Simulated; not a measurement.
Theory: DFT PBE, scalar-relativistic, plane waves, PAW. Settings: cutoff 420 eV, Γ-centred meshes spaced at most about 0.3 Å⁻¹, and about 0.25 Å⁻¹ or finer for metals (2π included), Gaussian smearing. No spin polarisation.

All energies are static (0 K, no zero-point motion).

Problem. Order these relaxed structures of Sr3Hf by energy, lowest first, with the energy over the lowest of them.
A.

```
Sr Hf
1.0
    -2.74119    2.74119    5.37759
     2.74119   -2.74119    5.37759
     2.74119    2.74119   -5.37759
Sr Hf
3 1
Direct
  0.50000 0.50000 0.00000
  0.25000 0.75000 0.50000
  0.75000 0.25000 0.50000
  0.00000 0.00000 0.00000
```

B.

```
Sr Hf
1.0
     7.85744    0.00000    0.00000
    -3.92872    6.80474    0.00000
     0.00000    0.00000    6.12887
Sr Hf
6 2
Cartesian
  3.9287 4.4193 1.5322
  -1.8628 5.6120 4.5967
  2.0659 1.1927 1.5322
  0.0000 2.3855 4.5967
  5.7916 1.1927 1.5322
  1.8628 5.6120 4.5967
  0.0000 4.5365 1.5322
  3.9287 2.2682 4.5967
```

Solution. B (0 meV/atom), A (28 meV/atom). Forms: B Ni3Sn (D0_19) type, P6_3/mmc; A TiAl3 (D0_22) type, I4/mmm. Counting all near atoms (those within 1.25 times the shortest distance at each site): B has Sr 12, Hf 12; A has Sr 12, Hf 12. Both come from invented guesses. Even the lowest of the cells shown lies +0.61 eV/atom against the elements.

The k mesh leaves some 4 meV/atom of noise in the energy of each metallic cell. These runs have no spin–orbit coupling, which can matter for Hf. Cells relaxed within their symmetry can be saddle points. Some candidate types were left out of the draw beforehand, so a known form may be missing.
